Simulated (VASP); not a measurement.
Set up this calculation in VASP 6.6.1, as the native input.

| Property | Result |
| --- | --- |
| Task | relaxation of cell and atoms |
| Functional | PBEsol |
| Potentials or basis | VASP PAW PBE potentials, release 64 (Sr_sv, Nb_sv, O) |
| Cutoff | 600 eV |
| k mesh | 8 × 8 × 8 |
| Occupations | gaussian, width 0.03 eV |
| Spin | no spin polarisation |
| Further INCAR settings | ALGO = Normal; EDIFF = 1e-07; IBRION = 2; EDIFFG = -0.005; NSW = 90; ISIF = 3 |

The structure of SrNbO3 lies in POSCAR:

```
SrNbO3                                  
1.0
    4.0173047717      0.0000000000      0.0000000000
    0.0000000000      4.0173047717      0.0000000000
   -0.0000000000     -0.0000000000      4.0173047717
  Sr              Nb              O             
     1     1     3
Direct
     0.5000000000000000    0.5000000000000000    0.5000000000000000
     0.0000000000000000    0.0000000000000000    0.0000000000000000
     0.5000000000000000    0.0000000000000000    0.0000000000000000
     0.0000000000000000    0.5000000000000000    0.0000000000000000
     0.0000000000000000    0.0000000000000000    0.5000000000000000
```

The cell was built by a generator and needn't be a form met in nature.

These files were run (other wordings do the same):

INCAR

```
PREC = Accurate
ENCUT = 600
EDIFF = 1E-7
ISMEAR = 0
SIGMA = 0.03
LREAL = False
LASPH = True
NELM = 80
ALGO = Normal
ISIF = 3
LWAVE = False
LCHARG = False
GGA = PS
IBRION = 2
NSW = 90
EDIFFG = -0.005
KPAR = 2
```

KPOINTS

```
Automatic mesh
0
Gamma
  8 8 8
```

Potentials or basis: VASP PAW PBE potentials, release 64 (Sr_sv, Nb_sv, O).

Run with:

```console
$ cat potpaw_PBE.64/Sr_sv/POTCAR potpaw_PBE.64/Nb_sv/POTCAR potpaw_PBE.64/O/POTCAR > POTCAR
$ mpirun -np 2 vasp_std > vasp.out
```

Results of the run:

```
Pressure after relaxing : 0.0 GPa
Band gap on the k mesh  : none (metal or under the smearing width)
```

Caveat: the relaxation stopped at its first step, so nothing moved; the PAW data sets were made with another functional, which shifts forces and pressure a little; an odd number of electrons without spin polarisation forces a metal; a magnetic or distorted state may lie lower.

Wall time 20 s on 2 MPI ranks on AMD EPYC 9R45 96-Core Processor (Zen 5), with other jobs on the host, peak memory 0.2 GiB a rank.
